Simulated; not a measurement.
The elements of this relaxed trial crystal are hidden behind letters.

```
lattice vectors (Å)
   0.0000    3.0988    3.0988
   3.0988    0.0000    3.0988
   3.0988    3.0988    0.0000
fractional positions
X 0.2500 0.2500 0.2500
X 0.7500 0.7500 0.7500
Z 0.0000 0.0000 0.0000
```

Method: DFT PBE, scalar-relativistic, plane waves, PAW. Plane waves to 420 eV, a 14×14×14 mesh through Γ for the 3-atom cell and 0.10 eV Gaussian smearing; no spin polarisation.

```
Space group                                 : Fm-3m (No. 225)
Conventional cell                           : a = 6.198 Å
Volume per atom                             : 19.84 Å³
Density                                     : 5.99 g/cm³
Formation energy                            : −0.67 eV/atom
Gap on the 14×14×14 mesh of the 3-atom cell : 0 eV (a metal)
```

Energies are uncorrected and count from the elements' standard states at the same level.

Q: X is a d-block element of period 5 and Z is a p-block element of period 3. Which elements are they?

A: X = Zr, Z = S, so the formula is Zr2S, here in the anti-fluorite type. Density times volume gives a mean mass of 5.99 × 19.84/1.6605 = 71.6 u per atom, and this set has 71.5 u. Among the elements that the hints allow, noble gases aside, only these give it. Zr has 4 S at 2.68 Å and 6 Zr at 3.10 Å; S is surrounded by 8 Zr at 2.68 Å.

Symmetry constrained the relaxation, so the result can be a saddle point. Another cell of Zr2S relaxed alike, in P-3m1, lies 0.43 eV/atom lower, so this cell isn't the stable form at this level.

Wall time of the runs with 3 atoms in the input, where recorded: PBE single point (2 runs), 1.8 to 4.5 s each; PBE cell relaxation (3 runs), 7.2 s to 1.9 min each. They ran on one thread of Arm Neoverse V2. Launch command: `dft run input.yaml --threads 1 --pin off --max-ram 2560MiB --backend cpu --events-out ev --progress --plain --runs-dir out`. This isn't a like-for-like benchmark. The hosts were shared with other jobs. The program was a development build.
